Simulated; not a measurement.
Level of theory: DFT PBE, scalar-relativistic, plane waves, PAW. Several structures of CaTiV2Cl were relaxed, and the powder pattern of one of them was computed from 10° to 70° in 2θ (λ = 1.5406 Å; lines under 1 % are left out).

Cu Kα1 powder pattern (kinematic, no thermal factors).
```csv
2θ (°),relative intensity
12.10,8
24.34,21
24.45,12
27.37,2
34.78,34
34.86,100
36.87,14
37.03,2
42.97,16
44.74,35
50.12,32
51.64,19
56.31,14
56.48,6
56.54,2
62.29,2
62.45,11
63.82,9
69.43,17
```

Question: Which structure gives it?
A. Space group P3m1 (No. 156), trigonal, a = 3.241 Å, c = 10.538 Å. Ca is surrounded by 3 Cl at 2.76 Å, 3 V at 3.18 Å and 6 Ca at 3.24 Å; around Ti lie 1 Cl at 2.49 Å, 3 V at 2.64 Å and 6 Ti at 3.24 Å; V on its first site has 3 V at 2.46 Å, 3 Ca at 3.18 Å and 6 V at 3.24 Å; Cl has 1 Ti at 2.49 Å, 3 Ca at 2.76 Å and 6 Cl at 3.24 Å; 1 more site not described.
B. Space group P4mm (No. 99), tetragonal, a = 3.235 Å, c = 9.284 Å. Ca has 4 Cl at 2.88 Å, 4 Ca at 3.24 Å and 5 V at 3.28–3.42 Å; Ti is surrounded by 1 Cl at 2.59 Å, 5 V at 2.60–2.75 Å and 4 Ti at 3.24 Å; V on its first site has 4 V at 2.53 Å, 1 Ti at 2.60 Å, 4 V at 3.24 Å and 4 Ca at 3.28 Å; Cl is surrounded by 1 Ti at 2.59 Å, 4 Ca at 2.88 Å and 4 Cl at 3.24 Å; 1 more site not described.
C. Space group P4/mmm (No. 123), tetragonal, a = 3.637 Å, c = 7.307 Å. Around Ca lie 4 Cl at 2.57 Å, 8 V at 3.60 Å, 4 Ca at 3.64 Å and 2 Ti at 3.65 Å; Ti has 8 V at 2.81 Å, 4 Ti at 3.64 Å and 2 Ca at 3.65 Å; around V lie 1 V at 2.28 Å, 1 Cl at 2.51 Å, 4 Ti at 2.81 Å and 4 Ca at 3.60 Å; Cl has 2 V at 2.51 Å and 4 Ca at 2.57 Å.

Answer: C. Its strongest line, at 2θ = 34.86°, has d = λ/(2 sin θ) = 2.572 Å and is the (1 1 0) reflection of the conventional P4/mmm cell with a = 3.637 Å, c = 7.307 Å. The others have their strongest lines at 41.1° (A); 40.3° (B).

The cells needn't be stable.
